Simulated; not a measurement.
All cells below were computed with PBEsol (plane-wave PAW, no spin polarisation, atoms fixed as given).

**Question.** Rank them by the largest force on an atom, smallest first.
A.
HfZnPb (420 eV, 9×9×4 mesh on the cell that ran, as a rule the primitive one, fermi-dirac 0.1 eV)
```cif
data_structure
_symmetry_space_group_name_H-M 'P6_3/mmc'
_symmetry_Int_Tables_number 194
_cell_length_a 4.4926
_cell_length_b 4.4926
_cell_length_c 9.0974
_cell_angle_alpha 90.000
_cell_angle_beta 90.000
_cell_angle_gamma 120.000
_cell_volume 159.01
loop_
_atom_site_label
_atom_site_type_symbol
_atom_site_symmetry_multiplicity
_atom_site_Wyckoff_symbol
_atom_site_fract_x
_atom_site_fract_y
_atom_site_fract_z
_atom_site_occupancy
Zn1 Zn 2 d 0.33333 0.66667 0.75000 1
Pb1 Pb 2 c 0.33333 0.66667 0.25000 1
Hf1 Hf 2 a 0.00000 0.00000 0.00000 1
```
B.
LuAg4 (420 eV, 5×4×4 mesh on the cell that ran, as a rule the primitive one, gaussian 0.0558 eV)
```
CELL_PARAMETERS angstrom
-0.01280 -0.02179 4.33556
3.51057 -3.42844 2.17499
3.52783 3.43290 -2.19551
ATOMIC_POSITIONS crystal
Ag 0.37686 0.80462 0.60226
Ag 0.23523 0.38510 0.79573
Ag 0.59255 0.19989 0.40152
Ag 0.81930 0.60751 0.21015
Lu 0.99433 0.01050 0.00344
```
C.
Lu3Mg2Ga3 (420 eV, 3×3×4 mesh on the cell that ran, as a rule the primitive one, fermi-dirac 0.1 eV)
```cif
data_structure
_symmetry_space_group_name_H-M 'P 1'
_symmetry_Int_Tables_number 1
_cell_length_a 7.4134
_cell_length_b 7.3464
_cell_length_c 4.5384
_cell_angle_alpha 88.975
_cell_angle_beta 90.355
_cell_angle_gamma 60.775
_cell_volume 215.64
loop_
_atom_site_label
_atom_site_type_symbol
_atom_site_fract_x
_atom_site_fract_y
_atom_site_fract_z
_atom_site_occupancy
Ga1 Ga 0.66042 0.67081 0.49886 1
Ga2 Ga 0.33093 0.34399 0.51117 1
Mg1 Mg 0.23244 0.98991 0.52727 1
Mg2 Mg 0.99333 0.76519 0.48876 1
Ga3 Ga 0.98882 0.00264 0.00812 1
Lu1 Lu 0.42783 0.57705 0.97514 1
Lu2 Lu 0.57491 0.99899 0.01178 1
Lu3 Lu 0.00320 0.43644 0.02061 1
```

**Answer.** A (0.00 eV/Å), B (0.49 eV/Å), C (0.63 eV/Å).

Origins: HfZnPb, a known structure type with other elements, at an estimated volume; Lu3Mg2Ga3, a cell with a point defect; LuAg4, a known structure type with other elements, at an estimated volume. Caveats for one or more cells: the k mesh is coarse if the cell is a metal.

Cost: 3 timed runs behind this (inputs of 5 to 8 atoms) needed 55 to 74 s of wall time each, on 1 to 2 threads (processor not recorded). The program was a development build.
